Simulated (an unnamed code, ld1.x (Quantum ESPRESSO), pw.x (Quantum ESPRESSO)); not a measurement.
## strontium: does the PAW potential hold in the solid?

ld1.x (Quantum ESPRESSO) 7.5 input, shortened:

```
&input
   title='Sr', zed=38., rel=1, dft='PW', iswitch=3,
   config='[Kr] 4d0 4f-2 5s2 5p0'
 /
 &inputp
   pseudotype=3, lpaw=.true., tm=.true., lloc=-1, rcloc=2.75,
   nlcc=.false.,
   which_augfun='GAUSS', rmatch_augfun=1.45
 /
7
4S  1  0   2.00   0.00  1.90  2.15  0.0
5S  2  0   2.00   0.00  1.90  2.15  0.0
4P  2  1   6.00   0.00  2.35  2.55  0.0
5P  3  1   0.00   0.00  2.35  2.55  0.0
4D  3  2   0.00   0.00  2.65  3.45  0.0
4D  3  2   0.00   1.40  2.65  3.45  0.0
4F  4  3  -2.00   0.40  2.85  3.50  0.0
 &test
   configts(1)='4s2 4p6 4d0 5s2 5p0'
 /
```

Atomic tests: cutoffs needed: 15 Ry and 21 Ry (the cutoffs (Ry, on a coarse ladder) from which the occupation-weighted sum of valence levels, in a spherical-Bessel basis at the reference potential, stays within 10 and 1 mRy of its value at 400 Ry); ghost test: no extra level below or beside the all-electron valence levels (s, p, d, f tested) (spherical-Bessel basis up to 400 Ry, 20 bohr box); configuration tests: 1 of 9 tests not solved or not reliable.

Crystal test: fcc Sr in pw.x 7.5, no spin, 10³ k-points, Fermi–Dirac smearing 0.01 Ry, cutoffs 40/320 Ry. The lattice is a test structure that the element need not adopt, and mesh and smearing are coarse.

pw.x input:

```
&control
  calculation='scf', prefix='x', pseudo_dir='./', outdir='./tmp', tstress=.true., disk_io='none'
/
&system
  ibrav=0, nat=1, ntyp=1, ecutwfc=40, ecutrho=320, nbnd=12,
  occupations='smearing', smearing='fd', degauss=0.01
/
&electrons
  conv_thr=1e-09, mixing_beta=0.4, electron_maxstep=70
/
ATOMIC_SPECIES
Sr 1.0 Sr.UPF
CELL_PARAMETERS angstrom
  0.00000000 2.90249488 2.90249488
  2.90249488 0.00000000 2.90249488
  2.90249488 2.90249488 0.00000000
ATOMIC_POSITIONS crystal
Sr 0.0000 0.0000 0.0000
K_POINTS automatic
10 10 10 0 0 0
```

```bash
pw.x < Sr.scf.in > Sr.scf.out
```

Q: How does the run end?

A: Failed: no self-consistency to 1e-9 Ry within 70 iterations. Atomic configuration tests: 1 of 9 tests not solved or not reliable. The log shows:

```
     kinetic-energy cutoff     =      40.0000  Ry
     charge density cutoff     =     320.0000  Ry
     scf convergence threshold =      1.0E-09
     Exchange-correlation= SLA  PW   NOGX NOGC
     number of k points=    47  Fermi-Dirac smearing, width (Ry)=  0.0100
     iteration #  1     ecut=    40.00 Ry     beta= 0.40
     c_bands:  1 eigenvalues not converged
     c_bands:  2 eigenvalues not converged
     c_bands:  1 eigenvalues not converged
     c_bands:  1 eigenvalues not converged
     [... 21 repeated lines left out ...]
     total energy              =    -252.79082750 Ry
     estimated scf accuracy    <       0.00160121 Ry
     iteration #  2     ecut=    40.00 Ry     beta= 0.40
     total energy              =    -252.79111739 Ry
     estimated scf accuracy    <       0.00056830 Ry
     iteration #  3     ecut=    40.00 Ry     beta= 0.40
     total energy              =    -252.79129296 Ry
     estimated scf accuracy    <       0.00015553 Ry
     iteration #  4     ecut=    40.00 Ry     beta= 0.40
     [... 1 repeated lines left out ...]
     total energy              =    -252.79134997 Ry
     estimated scf accuracy    <       0.00002386 Ry
     [... 62 iterations left out ...]
     iteration # 67     ecut=    40.00 Ry     beta= 0.40
     total energy              =    -252.79145160 Ry
     estimated scf accuracy    <       0.00081480 Ry
     iteration # 68     ecut=    40.00 Ry     beta= 0.40
     total energy              =    -252.79123945 Ry
     estimated scf accuracy    <       0.00326226 Ry
     iteration # 69     ecut=    40.00 Ry     beta= 0.40
     total energy              =    -252.79095906 Ry
     estimated scf accuracy    <       0.00254953 Ry
     iteration # 70     ecut=    40.00 Ry     beta= 0.40
     total energy              =    -252.79093348 Ry
     estimated scf accuracy    <       0.00154254 Ry
     convergence NOT achieved after  70 iterations: stopping
     Message from routine punch:
     Nothing written, as per user request (disk_io='none')
```
